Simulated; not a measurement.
AlGa3N4 as one 8-atom ordering (I-42m) on the zincblende lattice: a single-point calculation (PBE+SOC). The cell was relaxed beforehand with r2SCAN.

Input file:
```yaml
crystal:
  lattice:
    - [-2.232954127, 2.232954127, 4.4640314328]
    - [2.232954127, -2.232954127, 4.4640314328]
    - [2.232954127, 2.232954127, -4.4640314328]
  atoms:
    - { symbol: Al, position: [0.0, 0.0, 0.0] }
    - { symbol: "N", position: [0.3662030331, 0.3662030331, 0.4877250377] }
    - { symbol: Ga, position: [0.75, 0.25, 0.5] }
    - { symbol: "N", position: [0.1215220045, 0.6337969669, 0.0] }
    - { symbol: Ga, position: [0.5, 0.5, 0.0] }
    - { symbol: "N", position: [0.8784779955, 0.8784779955, 0.5122749623] }
    - { symbol: Ga, position: [0.25, 0.75, 0.5] }
    - { symbol: "N", position: [0.6337969669, 0.1215220045, 0.0] }
kpoints:
  mp_grid: { grid: [8, 8, 8] }
  band_path:
    path:
      - [0.0, 0.0, 0.0]
      - [0.0, 0.0, 0.5]
      - [0.25, 0.25, 0.25]
      - [0.0, 0.5, 0.0]
      - [0.5, 0.5, -0.5]
      - [0.312552565, 0.687447435, -0.312552565]
      - [-0.312552565, 0.312552565, 0.312552565]
      - [-0.1251051301, 0.1251051301, 0.5]
      - [0.5, 0.5, -0.1251051301]
    npoints: 1
hamiltonian:
  xc: pbe
scf:
  occupations: { method: fixed }
  n_extra_bands: 12
magnetization:
  noncollinear: true
  spin_orbit: true
output:
  forces: true
  stress: true
  eigenvalues: true
```

Run as `dft run input.yaml --threads 4 --pin off --max-ram 6451MiB --backend cpu --events-out ev --progress --plain --runs-dir out`. It took 12 s on 4 threads of AMD EPYC 9R45 96-Core Processor (Zen 5) (shared host); peak host memory 1.4 GiB.

Output, abridged:
```
Functional definition: PBE
Crystal: 8 atoms, lattice volume = 89.032 Å³
Basis set: ecut = 420 eV, 1743 PW (Γ)
Bands: 74, of which v1, the nominal top of the filled ones, is band 62 counted from 1 (61 counted from 0)
Symmetry: 8 space group operations + 8 with time reversal
Magnetic group: BNS 121.328 (UNI 988)
k-points: 59 of 512 (time reversal used)
SCF converged after 9 iterations
Free energy (F): -13428.122971 eV
Fermi energy:    9.080854 eV
--- Forces (eV/Å), atoms counted from 1 ---
  atom   1  Al      0.00000      0.00000      0.00000
  atom   2  N     -0.04344    -0.04344    -0.04525
  atom   3  Ga      0.00000      0.00000      0.00000
  atom   4  N       0.04344    -0.04344      0.04525
  atom   5  Ga      0.00000      0.00000      0.00000
  atom   6  N       0.04344      0.04344    -0.04525
  atom   7  Ga      0.00000      0.00000      0.00000
  atom   8  N     -0.04344      0.04344      0.04525
--- Stress (GPa, compression-positive) ---
        5.813989       0.000000       0.000000
        0.000000       5.813989       0.000000
        0.000000       0.000000       5.814817
  P = ⅓ Tr σ = 5.8143 GPa (58.143 kbar)
```

bands.tsv, columns around the gap (it counts bands from 0):
```tsv
# k_distance	band_52	band_53	band_54	band_55	band_56	band_57	band_58	band_59	band_60	band_61	band_62	band_63	band_64	band_65	band_66	band_67	band_68	band_69
# fermi_ev = 9.080854
# [0, 0, 0] at k_distance = 0.000000
# [0, 0, 0.5] at k_distance = 0.994844
# [0.25, 0.25, 0.25] at k_distance = 1.346723
# [0, 0.5, 0] at k_distance = 2.050184
# [0.5, 0.5, -0.5] at k_distance = 2.836743
# [0.312552565, 0.687447435, -0.312552565] at k_distance = 3.364191
# [-0.312552565, 0.312552565, 0.312552565] at k_distance = 4.151081
# [-0.1251051301, 0.1251051301, 0.5] at k_distance = 4.678529
# [0.5, 0.5, -0.1251051301] at k_distance = 5.465420
# levels_relative_to = fermi_ev
0.000	-2.496	-2.496	-2.462	-2.462	-0.046	-0.046	-0.008	-0.008	0.000	0.000	2.334	2.334	3.438	3.438	6.242	6.242	6.247	6.247
0.995	-0.931	-0.931	-0.903	-0.903	-0.890	-0.890	-0.718	-0.718	-0.655	-0.655	4.988	4.988	5.372	5.372	6.857	6.857	7.277	7.277
1.347	-1.718	-1.718	-0.944	-0.944	-0.931	-0.931	-0.890	-0.890	-0.665	-0.665	5.664	5.664	5.864	5.864	5.867	5.867	7.091	7.091
2.050	-2.001	-2.001	-1.996	-1.996	-1.883	-1.883	-1.032	-1.032	-0.821	-0.821	5.647	5.647	5.667	5.667	6.435	6.435	6.636	6.636
2.837	-2.422	-2.422	-1.520	-1.520	-1.517	-1.517	-1.214	-1.214	-1.211	-1.211	3.413	3.413	3.425	3.425	4.845	4.845	4.997	4.997
3.364	-2.446	-2.431	-1.822	-1.814	-1.795	-1.785	-0.899	-0.884	-0.687	-0.669	4.637	4.637	5.645	5.648	6.202	6.212	6.424	6.444
4.151	-2.446	-2.431	-1.822	-1.814	-1.795	-1.785	-0.899	-0.884	-0.687	-0.669	4.637	4.637	5.645	5.648	6.202	6.212	6.424	6.444
4.679	-1.393	-1.360	-1.024	-1.018	-1.002	-1.001	-0.906	-0.892	-0.788	-0.787	5.212	5.220	5.541	5.550	6.571	6.588	6.590	6.595
5.465	-1.393	-1.360	-1.024	-1.018	-1.002	-1.001	-0.906	-0.892	-0.788	-0.787	5.212	5.220	5.541	5.550	6.571	6.588	6.590	6.595
```
In order the rows are Γ, X, P, N, M, S, S₀, R, G.

With PBE+SOC the gap is 2.33 eV and direct, at Γ. The gap is the least over the mesh and the extra points. With the atoms held, the mean pressure is +5.81 GPa (compression positive). The largest force is 0.08 eV/Å.

(Calculated; non-magnetic; the phase may be known or hypothetical.)
